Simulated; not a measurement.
# ScTe3H: from a guess to a relaxed structure

These are results of DFT PBE, scalar-relativistic, plane waves, PAW, not measurements. Cutoff 420 eV, Gaussian smearing, Γ-centred meshes. Cell and atoms relax first on a coarse mesh and then on a finer one. In between, the cell is made exact in the group found at 0.06 Å. In metals the finer mesh still leaves noise of several meV/atom or more. The steps can't lower the symmetry of their start. No spin polarisation in the relaxation; trial moments died out in a coarse test.

A trial structure of ScTe3H was built thus: SmCrO3 type (Pm-3m) distorted into a subgroup (P-4m2, No. 115) (largest shift (Å) 0.38). The dimensions are guesses.

Space group P-4m2 (No. 115). a = 4.870 Å, b = 4.870 Å, c = 9.478 Å, α = 90.00°, β = 90.00°, γ = 90.00°
```json
{"atom": "Sc", "site": "1a", "symmetry": "-4m2", "x": "0.0000", "y": "0.0000", "z": "0.0000"}
{"atom": "Sc", "site": "1d", "symmetry": "-4m2", "x": "0.0000", "y": "0.0000", "z": "0.5000"}
{"atom": "Te", "site": "1b", "symmetry": "-4m2", "x": "0.5000", "y": "0.5000", "z": "0.0000"}
{"atom": "Te", "site": "1c", "symmetry": "-4m2", "x": "0.5000", "y": "0.5000", "z": "0.5000"}
{"atom": "Te", "site": "2g", "symmetry": "2mm.", "x": "0.0000", "y": "0.5000", "z": "0.2419"}
{"atom": "Te", "site": "2g", "symmetry": "2mm.", "x": "0.0000", "y": "0.5000", "z": "0.7106"}
{"atom": "H", "site": "2f", "symmetry": "2mm.", "x": "0.5000", "y": "0.5000", "z": "0.2672"}
```

Energies over the elements count from the elements' standard structures at the same level (H₂ as a molecule), with no fitted energy shifts.

**Question.** What does it relax into?

**Answer.** The symmetry stays P-4m2 (No. 115). The volume per atom grows by 20.8 %, from 22.5 to 27.2 Å³. The shortest distance goes from 2.21 Å (Te–H) to 2.06 Å (Te–H). The ratio c/a of the conventional cell changes by a factor of 2.09. The energy falls by about 0.40 eV/atom (the start's value is from the coarse mesh). Conventional cell: a = 4.060 Å, c = 16.478 Å. Sc on its first site has 4 Te at 2.87 Å and 4 Te at 3.17 Å; Sc on its second site has 4 Te at 2.87 Å and 4 Te at 3.25 Å; Te on a site of symmetry -4m2 has 4 Sc at 2.87 Å and 4 Te at 3.17 Å; around Te on a second site of symmetry -4m2 lie 4 Sc at 2.87 Å, 2 H at 2.88 Å and 4 Te at 3.25 Å; around H lie 2 Te at 2.06 Å, 1 Te at 2.88 Å and 2 Te at 3.56 Å; 2 more sites not described.

```cif
data_structure
_symmetry_space_group_name_H-M 'P-4m2'
_symmetry_Int_Tables_number 115
_cell_length_a 4.0602
_cell_length_b 4.0602
_cell_length_c 16.4780
_cell_angle_alpha 90.000
_cell_angle_beta 90.000
_cell_angle_gamma 90.000
_cell_volume 271.65
loop_
_atom_site_label
_atom_site_type_symbol
_atom_site_symmetry_multiplicity
_atom_site_Wyckoff_symbol
_atom_site_fract_x
_atom_site_fract_y
_atom_site_fract_z
_atom_site_occupancy
Sc1 Sc 1 a 0.00000 0.00000 0.00000 1
Sc2 Sc 1 d 0.00000 0.00000 0.50000 1
Te1 Te 1 b 0.50000 0.50000 0.00000 1
Te2 Te 1 c 0.50000 0.50000 0.50000 1
Te3 Te 2 g 0.00000 0.50000 0.14763 1
Te4 Te 2 g 0.00000 0.50000 0.65390 1
H1 H 2 f 0.50000 0.50000 0.32496 1
```

**Question.** Give its energy and gap.

**Answer.** The energy over the elements is −0.20 eV/atom. The gap on the 10×10×4 mesh of the 10-atom cell is 0 eV (a metal).

A negative formation energy is needed for stability but isn't enough: competing phases decide.

The last run used Gaussian smearing of 0.10 eV. No dispersion correction is applied, so the spacing and binding between layers, chains or molecules are poorly described. These runs have no spin–orbit coupling, which can matter for Te. The reference form of Te is held partly by dispersion forces, which this level lacks. With hydrogen, zero-point motion can shift formation energies by some tens of meV/atom. Symmetry constrained the relaxation, so the result can be a saddle point. In all, the 3 runs took 33 min on 1 thread of Arm Neoverse V1, with other jobs on the host.
